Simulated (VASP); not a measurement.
# B (Ia-3d) in VASP: a series of runs

One crystal, B, is run at these levels: PBE; tasks: single point, relaxation of cell and atoms.

Everything below comes from runs of VASP 6.6.1. Logs are shortened: lines on timing, memory, paths and dates and some standing lists are left out, and cuts for length are marked.

## (1) The crystal as given

The structure is cubic, space group Ia-3d (No. 230). Conventional cell: a = 4.992 Å, b = 4.992 Å, c = 4.992 Å, α = 90.00°, β = 90.00°, γ = 90.00°. Around B (site symmetry 32) lie 3 B at 1.76 Å.

The cell was built by a generator and needn't be a form met in nature.

## (2) Single point, PBE

INCAR

```
PREC = Accurate
ENCUT = 520
EDIFF = 1E-7
ISMEAR = 0
SIGMA = 0.1
LREAL = F
LASPH = T
NELM = 100
ALGO = Fast
ISIF = 2
LWAVE = F
LCHARG = T
GGA = PE
LELF = T
LVHAR = T
NBANDS = 22
```

KPOINTS

```
regular mesh
0
Gamma
  10 10 10
```

POSCAR

```
B
1.0
   -2.4957942757      2.4957942757      2.4957942757
    2.4957942757     -2.4957942757      2.4957942757
    2.4957942757      2.4957942757     -2.4957942757
B
8
Direct
    0.2500000000      0.2500000000      0.2500000000
    0.5000000000      0.0000000000      0.2500000000
    0.2500000000      0.5000000000      0.0000000000
    0.0000000000      0.2500000000      0.5000000000
    0.7500000000      0.7500000000      0.7500000000
    0.5000000000      0.0000000000      0.7500000000
    0.7500000000      0.5000000000      0.0000000000
    0.0000000000      0.7500000000      0.5000000000
```

Potentials or basis: VASP PAW PBE potentials, release 64 (B).

On the command line:

```console
$ cat potpaw_PBE.64/B/POTCAR > POTCAR
$ mpirun -np 1 vasp_std > vasp.out
```

OUTCAR:

```text
PREC = Accurate
   ENCUT = 520
   EDIFF = 1E-7
   ISMEAR = 0
   LREAL = F
   LASPH = T
   NELM = 100
   ISIF = 2
   GGA = PE

 ion  position               nearest neighbor table
   1  0.250  0.250  0.250-   2 1.76   3 1.76   4 1.76   5 2.16   5 2.16
   2  0.500  0.000  0.250-   1 1.76   4 1.76   3 1.76   6 2.16   6 2.16
   3  0.250  0.500  0.000-   1 1.76   2 1.76   4 1.76   7 2.16   7 2.16
   4  0.000  0.250  0.500-   1 1.76   3 1.76   2 1.76   8 2.16   8 2.16
   5  0.750  0.750  0.750-   6 1.76   7 1.76   8 1.76   1 2.16   1 2.16
   6  0.500  0.000  0.750-   5 1.76   7 1.76   8 1.76   2 2.16   2 2.16
   7  0.750  0.500  0.000-   5 1.76   8 1.76   6 1.76   3 2.16   3 2.16
   8  0.000  0.750  0.500-   5 1.76   6 1.76   7 1.76   4 2.16   4 2.16

  LATTYP: Found a body centered cubic cell.
 ALAT       =     4.9915885514

  Lattice vectors:

 A1 = (  -2.4957942757,   2.4957942757,   2.4957942757)
 A2 = (   2.4957942757,  -2.4957942757,   2.4957942757)
 A3 = (   2.4957942757,   2.4957942757,  -2.4957942757)

Analysis of symmetry for initial positions (statically):
=====================================================================
 Subroutine PRICEL returns:
 Original cell was already a primitive cell.

 Routine SETGRP: Setting up the symmetry group for a
 body centered cubic supercell.

 Subroutine GETGRP returns: Found 48 space group operations
 (whereof  6 operations were pure point group operations)
 out of a pool of 48 trial point group operations.

The static configuration has the point symmetry S_6 .
 The point group associated with its full space group is O_h .

Analysis of symmetry for dynamics (positions and initial velocities):
=====================================================================
 Subroutine PRICEL returns:
 Original cell was already a primitive cell.

 Routine SETGRP: Setting up the symmetry group for a
 body centered cubic supercell.

 Subroutine GETGRP returns: Found 48 space group operations
 (whereof  6 operations were pure point group operations)
 out of a pool of 48 trial point group operations.

The dynamic configuration has the point symmetry S_6 .
 The point group associated with its full space group is O_h .

 Subroutine INISYM returns: Found 48 space group operations
 (whereof  6 operations are pure point group operations),
 and found     1 'primitive' translations

----------------------------------------------------------------------------------------

                                     Primitive cell

  volume of cell :      62.1851

  direct lattice vectors                    reciprocal lattice vectors
    -2.495794276  2.495794276  2.495794276     0.000000000  0.200337025  0.200337025
     2.495794276 -2.495794276  2.495794276     0.200337025  0.000000000  0.200337025
     2.495794276  2.495794276 -2.495794276     0.200337025  0.200337025  0.000000000

  length of vectors
     4.322842491  4.322842491  4.322842491     0.283319338  0.283319338  0.283319338

  position of ions in fractional coordinates (direct lattice)
     0.250000000  0.250000000  0.250000000
     0.500000000  0.000000000  0.250000000
     0.250000000  0.500000000  0.000000000
     0.000000000  0.250000000  0.500000000
     0.750000000  0.750000000  0.750000000
     0.500000000  0.000000000  0.750000000
     0.750000000  0.500000000  0.000000000
     0.000000000  0.750000000  0.500000000

  ion indices of the primitive-cell ions
   primitive index   ion index
                 1           1
                 2           2
                 3           3
                 4           4
                 5           5
                 6           6
                 7           7
                 8           8

----------------------------------------------------------------------------------------

 KPOINTS: regular mesh

Automatic generation of k-mesh.
 Grid dimensions read from file:
 generate k-points for:   10   10   10

 Generating k-lattice:

  Cartesian coordinates                     Fractional coordinates (reciprocal lattice)
     0.000000000  0.020033702  0.020033702     0.100000000  0.000000000  0.000000000
     0.020033702  0.000000000  0.020033702     0.000000000  0.100000000  0.000000000
     0.020033702  0.020033702  0.000000000     0.000000000  0.000000000  0.100000000

  Length of vectors
     0.028331934  0.028331934  0.028331934

  Shift w.r.t. Gamma in fractional coordinates (k-lattice)
     0.000000000  0.000000000  0.000000000

 Subroutine IBZKPT returns following result:
 ===========================================

 Found     47 irreducible k-points:

 Following reciprocal coordinates:
            Coordinates               Weight
  0.000000  0.000000  0.000000      1.000000
  0.100000  0.000000  0.000000     12.000000
  0.200000  0.000000  0.000000     12.000000
  0.300000  0.000000  0.000000     12.000000
  0.400000  0.000000  0.000000     12.000000
  0.500000  0.000000  0.000000      6.000000
[... 16 lines left out ...]
  0.300000  0.300000  0.100000      8.000000
 -0.300000  0.300000  0.100000     24.000000
 [... further k-points ...]
   k-points           NKPTS =     47   k-points in BZ     NKDIM =     47   number of bands    NBANDS=     22
   number of dos      NEDOS =    301   number of ions     NIONS =      8
   total plane-waves  NPLWV =  32768
   dimension x,y,z NGX =    32 NGY =   32 NGZ =   32
   dimension x,y,z NGXF=    64 NGYF=   64 NGZF=   64
   ions per type =               8
   NGX,Y,Z   is equivalent  to a cutoff of  12.31, 12.31, 12.31 a.u.
   NGXF,Y,Z  is equivalent  to a cutoff of  24.61, 24.61, 24.61 a.u.
 SYSTEM =  unknown system
   PREC   = accura    normal or accurate (medium, high low for compatibility)
   ISTART =      0    job   : 0-new  1-cont  2-samecut
   ICHARG =      2    charge: 1-file 2-atom 10-const
   ISPIN  =      1    spin polarized calculation?
   LNONCOLLINEAR =      F non collinear calculations
   LSORBIT =      F    spin-orbit coupling
   LASPH  =      T    aspherical Exc in radial PAW
   ENCUT  =  520.0 eV  38.22 Ry    6.18 a.u.   8.04  8.04  8.04*2*pi/ulx,y,z
   NELM   =    100;   NELMIN=  2; NELMDL= -5     # of ELM steps
   EDIFF  = 0.1E-06   stopping-criterion for ELM
   LREAL  =      F    real-space projection
   EDIFFG = 0.1E-05   stopping-criterion for IOM
   NSW    =      0    number of steps for IOM
[... 30 lines left out ...]
  energy-cutoff  :      520.00
  volume of cell :       62.19
 maximum number of plane-waves:      1721
   NGX = 17   NGY = 17   NGZ = 17

 number of electron      24.0000001 magnetization

 Free energy of the ion-electron system (eV)
  ---------------------------------------------------
  ext. energy  EPLUGINS =         0.00000000
  ---------------------------------------------------
  free energy    TOTEN  =       -44.25902221 eV

  energy without entropy =      -44.24165287  energy(sigma->0) =      -44.25033754

 E-fermi :   5.1008     XC(G=0): -11.6486

 val. band max:        5.0989072093   @ k =   0.1000   0.1000   0.1000
 cond. band min:       5.1102306184   @ k =   0.1000   0.1000   0.0000
 fundamental gap:      0.0113234091
 Fermi energy:         5.1008366474

 k-point     1 :       0.0000    0.0000    0.0000
  band No.  band energies     occupation
      1      -8.7873      2.00000
      2       0.4844      2.00000
      3       0.4844      2.00000
      4       0.4844      2.00000
      5       0.5078      2.00000
      6       0.5078      2.00000
[... 14 lines left out ...]
     21      16.4920      0.00000
     22      16.5782      0.00000

 k-point     2 :       0.1000    0.0000    0.0000
  band No.  band energies     occupation
      1      -8.6893      2.00000
      2      -1.0451      2.00000
      3      -0.2127      2.00000
      4      -0.1897      2.00000
      5      -0.0674      2.00000
      6      -0.0581      2.00000
[... 14 lines left out ...]
     21      16.6052      0.00000
     22      16.7817      0.00000

 k-point     3 :       0.2000    0.0000    0.0000
  band No.  band energies     occupation
      1      -8.3957      2.00000
      2      -2.6165      2.00000
      3      -0.8617      2.00000
      4      -0.7577      2.00000
      5      -0.7575      2.00000
      6      -0.6754      2.00000
[... 14 lines left out ...]
     21      16.5604      0.00000
     22      16.7949      0.00000

 k-point     4 :       0.3000    0.0000    0.0000
  band No.  band energies     occupation
      1      -7.9070      2.00000
      2      -4.0381      2.00000
      3      -1.3386      2.00000
      4      -1.2743      2.00000
      5      -1.1653      2.00000
      6      -1.1138      2.00000
[... 14 lines left out ...]
     21      15.3059      0.00000
     22      15.9990      0.00000

 k-point     5 :       0.4000    0.0000    0.0000
  band No.  band energies     occupation
      1      -7.2243      2.00000
      2      -5.2857      2.00000
      3      -1.6234      2.00000
      4      -1.5927      2.00000
      5      -1.4070      2.00000
      6      -1.3821      2.00000
[... 14 lines left out ...]
     21      14.3105      0.00000
     22      15.8775      0.00000

 k-point     6 :       0.5000    0.0000    0.0000
  band No.  band energies     occupation
      1      -6.3495      2.00000
      2      -6.3495      2.00000
      3      -1.7090      2.00000
      4      -1.7090      2.00000
      5      -1.4797      2.00000
      6      -1.4797      2.00000
[... 14 lines left out ...]
     21      14.8980      0.00000
     22      14.8980      0.00000

 k-point     7 :       0.1000    0.1000    0.0000
  band No.  band energies     occupation
      1      -8.4936      2.00000
      2      -1.8185      2.00000
      3      -1.7329      2.00000
      4      -0.8502      2.00000
      5      -0.0336      2.00000
      6       0.1228      2.00000
[... 324 lines left out ...]
      6       1.3073      2.00000
[... 14 lines left out ...]
     21      14.6458      0.00000
     22      15.6889      0.00000

 k-point    21 :       0.3000    0.2000    0.1000
  band No.  band energies     occupation
      1      -6.3500      2.00000
      2      -5.3833      2.00000
      3      -4.4233      2.00000
      4      -3.4721      2.00000
      5       1.0618      2.00000
      6       1.7440      2.00000
[... 14 lines left out ...]
     21      14.2785      0.00000
     22      14.8901      0.00000

 k-point    22 :      -0.2000    0.2000    0.1000
  band No.  band energies     occupation
      1      -8.2979      2.00000
      2      -2.5244      2.00000
      3      -1.5970      2.00000
      4      -1.5838      2.00000
      5      -0.6644      2.00000
      6       0.2149      2.00000
[... 14 lines left out ...]
     21      16.5811      0.00000
     22      16.7760      0.00000

 k-point    23 :       0.3000    0.3000    0.1000
  band No.  band energies     occupation
      1      -5.4880      2.00000
      2      -5.4758      2.00000
      3      -5.4758      2.00000
      4      -3.5673      2.00000
      5       1.7197      2.00000
      6       1.7197      2.00000
[... 14 lines left out ...]
     21      14.0763      0.00000
     22      14.9047      0.00000

 k-point    24 :      -0.3000    0.3000    0.1000
  band No.  band energies     occupation
      1      -7.8094      2.00000
      2      -3.9431      2.00000
      3      -2.0638      2.00000
      4      -2.0541      2.00000
      5      -0.2366      2.00000
      6      -0.2229      2.00000
[... 14 lines left out ...]
     21      15.3274      0.00000
     22      15.8655      0.00000

 [... further k-points ...]

------------------------ aborting loop because EDIFF is reached ----------------------------------------

  FORCE on cell =-STRESS in cart. coord.  units (eV):
  Direction    XX          YY          ZZ          XY          YZ          ZX
  --------------------------------------------------------------------------------------
  -------------------------------------------------------------------------------------
  Total       -0.0168897     -0.0168897     -0.0168897      0.0000000      0.0000000     -0.0000000
  in kB       -0.4351583     -0.4351583     -0.4351583      0.0000000      0.0000000     -0.0000000
  external PRESSURE =      -0.4351583 kB  Pullay stress =       0.0000000 kB

 VOLUME and BASIS-vectors are now :
 -----------------------------------------------------------------------------
  energy-cutoff  :      520.00
  volume of cell :       62.19
      direct lattice vectors                 reciprocal lattice vectors
    -2.495794276  2.495794276  2.495794276     0.000000000  0.200337025  0.200337025
     2.495794276 -2.495794276  2.495794276     0.200337025  0.000000000  0.200337025
     2.495794276  2.495794276 -2.495794276     0.200337025  0.200337025  0.000000000

 POSITION                                       TOTAL-FORCE (eV/Angst)
 -----------------------------------------------------------------------------------
      0.62395      0.62395      0.62395        -0.000000      0.000000      0.000000
     -0.62395      1.87185      0.62395        -0.000000     -0.000000     -0.000000
      0.62395     -0.62395      1.87185         0.000000     -0.000000     -0.000000
      1.87185      0.62395     -0.62395        -0.000000      0.000000     -0.000000
      1.87185      1.87185      1.87185         0.000000      0.000000     -0.000000
      0.62395      3.11974     -0.62395         0.000000     -0.000000     -0.000000
     -0.62395      0.62395      3.11974        -0.000000     -0.000000      0.000000
      3.11974     -0.62395      0.62395         0.000000      0.000000     -0.000000
 -----------------------------------------------------------------------------------
    total drift:                               -0.000000      0.000000      0.000000

  FREE ENERGIE OF THE ION-ELECTRON SYSTEM (eV)
  ---------------------------------------------------
  free  energy   TOTEN  =       -44.2590222085 eV

  energy  without entropy=      -44.2416528652  energy(sigma->0) =      -44.25033754
```

Run time: 25 s. Hardware: 1 thread of Intel Xeon 6975P-C (Granite Rapids), shared host; peak memory 0.18 GiB.

What came out:

- Free energy: -44.2590 eV
- Pressure: 0.0 GPa
- Band gap on the k mesh: none (metal or under the smearing width)

## (3) Relaxation of cell and atoms, PBE

INCAR

```
PREC = Accurate ; ENCUT = 600
EDIFF = 1E-6 ; ISMEAR = 0
SIGMA = 0.1 ; LREAL = False
LASPH = True ; NELM = 80
ALGO = Normal ; ISIF = 3
LWAVE = False ; LCHARG = False
GGA = PE ; IBRION = 2
NSW = 100 ; EDIFFG = -0.01
```

KPOINTS

```
Automatic mesh
0
Gamma
  10 10 10
```

POSCAR is that of step 2.

Potentials or basis: VASP PAW PBE potentials, release 64 (B).

On the command line:

```console
$ cat potpaw_PBE.64/B/POTCAR > POTCAR
$ mpirun -np 1 vasp_std > vasp.out
```

It took 22 s on 1 thread of Intel Xeon 6975P-C (Granite Rapids), shared host; peak memory 0.21 GiB.

Results (log left out):

* Free energy: -44.2632 eV
* Pressure after relaxing: -0.1 GPa
* Band gap on the k mesh: none (metal or under the smearing width)

Final structure:
```cif
data_structure
_symmetry_space_group_name_H-M 'P 1'
_symmetry_Int_Tables_number 1
_cell_length_a 4.3228
_cell_length_b 4.3228
_cell_length_c 4.3228
_cell_angle_alpha 109.471
_cell_angle_beta 109.471
_cell_angle_gamma 109.471
_cell_volume 62.19
loop_
_atom_site_label
_atom_site_type_symbol
_atom_site_fract_x
_atom_site_fract_y
_atom_site_fract_z
_atom_site_occupancy
B1 B 0.25000 0.25000 0.25000 1
B2 B 0.50000 0.00000 0.25000 1
B3 B 0.25000 0.50000 0.00000 1
B4 B 0.00000 0.25000 0.50000 1
B5 B 0.75000 0.75000 0.75000 1
B6 B 0.50000 0.00000 0.75000 1
B7 B 0.75000 0.50000 0.00000 1
B8 B 0.00000 0.75000 0.50000 1
```

Levels at points of the mesh, in eV from the Fermi level:
```csv
k point,band 8,band 9,band 10,band 11,band 12,band 13,band 14,band 15,band 16,band 17
"(0.00, 0.00, 0.00)",-4.52,-4.52,-4.50,-3.85,-3.85,-3.85,0.74,0.74,2.71,10.37
"(0.50, 0.00, 0.00)",-2.56,-2.16,-2.16,-0.26,-0.26,0.86,0.86,3.49,3.49,3.68
"(0.50, 0.50, 0.50)",-0.88,-0.88,-0.88,-0.88,-0.88,0.72,0.72,6.64,6.64,6.64
```

Caveat: the relaxation stopped at its first step, so nothing moved.

## (4) Single point, PBE

This run uses another cell than the first one, of 6.44 Å³/atom, 0.828 times its volume.

INCAR

```
SYSTEM = B
PREC = Accurate
ENCUT = 520
EDIFF = 1E-6
ISMEAR = 0
SIGMA = 0.1
LREAL = .False.
LASPH = .True.
NELM = 100
ALGO = Fast
ISIF = 2
LWAVE = .False.
LCHARG = .True.
GGA = PE
LELF = .True.
LVHAR = .True.
NBANDS = 22
```

KPOINTS

```
Automatic mesh
0
Gamma
  6 6 6
  0 0 0
```

POSCAR

```
B
1.0
   -2.3434805000      2.3434805000      2.3434805000
    2.3434805000     -2.3434805000      2.3434805000
    2.3434805000      2.3434805000     -2.3434805000
B
8
Direct
    0.2060000000      0.2060000000      0.2060000000
    0.5000000000      0.0000000000      0.2940000000
    0.2940000000      0.5000000000      0.0000000000
    0.0000000000      0.2940000000      0.5000000000
    0.7940000000      0.7940000000      0.7940000000
    0.5000000000      0.0000000000      0.7060000000
    0.7060000000      0.5000000000      0.0000000000
    0.0000000000      0.7060000000      0.5000000000
```

On the command line:

```console
$ cat potpaw_PBE.64/B/POTCAR > POTCAR
$ mpirun -np 1 vasp_std > vasp.out
```

Run time: 12 s. Hardware: 1 thread of Intel Xeon 6975P-C (Granite Rapids), shared host; peak memory 0.15 GiB.

It converged, with:

| Quantity | Value |
| --- | --- |
| Free energy | -42.2712 eV |
| Pressure | 54.3 GPa |
| Largest force | 1.026 eV/Å |
| Band gap on the k mesh | none (metal or under the smearing width) |

Forces on the atoms (eV/Å):
```
B    0.592  0.592  0.592
B   -0.592 -0.592  0.592
B    0.592 -0.592 -0.592
B   -0.592  0.592 -0.592
B   -0.592 -0.592 -0.592
B    0.592  0.592 -0.592
B   -0.592  0.592  0.592
B    0.592 -0.592  0.592
```

Levels at points of the mesh, in eV from the Fermi level:
```
           k point  band 10  band 11  band 12  band 13  band 14  band 15
(0.00, 0.00, 0.00)    -4.12    -3.49    -3.49    -3.49     1.48     1.48
(0.50, 0.00, 0.00)    -2.37    -0.23    -0.23     0.72     0.72     2.09
(0.50, 0.50, 0.50)    -1.45    -0.13    -0.13    -0.13     3.98     4.99
```

Caveat: the pressure on the cell as given is tens of GPa; forces of over 1 eV/Å show positions far from the minimum, so gaps and moduli don't describe the material at rest.

## (5) Overview

```csv
task,cell,k mesh,cutoff (eV),gap on the mesh (eV),pressure (GPa)
single point,"Ia-3d, 7.77 Å³/atom",10 × 10 × 10,520,none,0.0
relaxation of cell and atoms,relaxed,10 × 10 × 10,600,none,-0.1
single point,"Ia-3, 6.44 Å³/atom",6 × 6 × 6,520,none,54.3
```

Alike in all rows: level PBE; potentials or basis VASP PAW PBE potentials, release 64 (B); no spin polarisation; smearing gaussian 0.1 eV.

Caveats: the relaxation stopped at its first step, so nothing moved (some runs); the pressure on the cell as given is tens of GPa (some runs); forces of over 1 eV/Å show positions far from the minimum, so gaps and moduli don't describe the material at rest (some runs).

Absolute energies hang on the potentials; compare differences alone.
